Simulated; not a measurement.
## Structure relaxation of Te3Rh

Computed with DFT PBE, scalar-relativistic, plane waves, PAW. Cutoff 420 eV, Γ-centred k mesh, Gaussian smearing, no spin polarisation in the final step.

The start puts Te3Rh on the Cu3Au (L1_2) structure type (Pm-3m, No. 221), with Rh in place of Au, Te in place of Cu, at a guessed volume.

```
CELL_PARAMETERS angstrom
4.77674 0.00000 0.00000
0.00000 4.77674 0.00000
0.00000 0.00000 4.77674
ATOMIC_POSITIONS crystal
Te 0.00000 0.50000 0.50000
Te 0.50000 0.00000 0.50000
Te 0.50000 0.50000 0.00000
Rh 0.00000 0.00000 0.00000
```

Cell and atoms relax at zero pressure; the relaxation can't lower the symmetry of the start. After a coarse first stage the cell is made exact in the group found at 0.06 Å.

Formation energies are uncorrected and refer to the elements' standard structures at the same level.

(1) What does it relax into?

(2) What are its volume, energy, density and gap?

## Answers

(1) It keeps Pm-3m (No. 221). The result has the Cu3Au (L1_2) structure. Conventional cell: a = 4.580 Å. Te has 4 Rh at 3.24 Å and 8 Te at 3.24 Å; around Rh lie 12 Te at 3.24 Å.

Space group Pm-3m (No. 221). a = 4.580 Å, b = 4.580 Å, c = 4.580 Å, α = 90.00°, β = 90.00°, γ = 90.00°
```
atom site symmetry x y z
  Te    3c    4/mm.m  0.0000  0.5000  0.5000
  Rh    1a m-3m  0.0000  0.0000  0.0000
```

(2) The volume per atom is 24.02 Å³ and the density is 8.40 g/cm³. The energy over the elements is 0.60 eV/atom and the gap on the 10×10×10 mesh is 0 eV (a metal).

The final run used a 10×10×10 mesh on its 4-atom cell and 0.10 eV smearing. The k mesh leaves about 4 meV/atom of noise in metals. Spin–orbit coupling is left out. A structure relaxed within its symmetry needn't be a true minimum.

Cost: 3 runs of about 0.55 core-minutes in all, on Intel Xeon 6975P-C (Granite Rapids) (shared hosts).